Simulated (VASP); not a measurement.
# Results of a VASP single-point calculation on MgTe (strained rocksalt)

POSCAR

```
Mg Te
 1.0000000000000000
    -0.0297540428000000    2.9456502359000001    2.9456502359000001
     2.9456502359000001   -0.0297540428000000    2.9456502359000001
     2.9456502359000001    2.9456502359000001   -0.0297540428000000
 Mg  Te
   1   1
Cartesian
  0.0000000000000000  0.0000000000000000  0.0000000000000000
  2.9307732145000003  2.9307732145000003  2.9307732145000003
```

```yaml
gap_between_bands_v_and_c: 0.86 eV
least_direct_gap: 2.80 eV
```

Band v is the last that the valence electrons fill when counted band by band, and c is the next. Levels in eV from the top of v:

| point | v−1 | v | c | c+1 |
| --- | --- | --- | --- | --- |
| Γ | -0.15 | 0.00 | 3.04 | 6.32 |
| X | -2.07 | -1.94 | 0.86 | 3.42 |
| K | -3.53 | -1.68 | 2.09 | 5.74 |
| L | -0.73 | -0.73 | 3.61 | 4.73 |
| W | -3.45 | -2.85 | 3.67 | 5.81 |

Question: Which of these levels of theory gave these results?
A. LDA
B. PBE0
C. PBE
D. r²SCAN
E. PBEsol
F. HSE06
G. PBE with spin–orbit coupling

Answer: D.

The INCAR was:

```
NELM = 120
ALGO = Normal
NSW = 0
LCHARG = .FALSE.
METAGGA = R2SCAN
IBRION = -1
ISIF = 2
LREAL = .FALSE.
ISMEAR = 0
LASPH = .TRUE.
SIGMA = 0.01
EDIFF = 1E-7
ENCUT = 520
NBANDS = 11
LWAVE = .FALSE.
PREC = Accurate
```

The r2SCAN single point behind this (2 atoms in its input) needed 82 s of wall time on one MPI rank of Intel Xeon Platinum 8488C. Command: `mpirun -np 1 vasp_std`. The host was shared, so the time is rough.
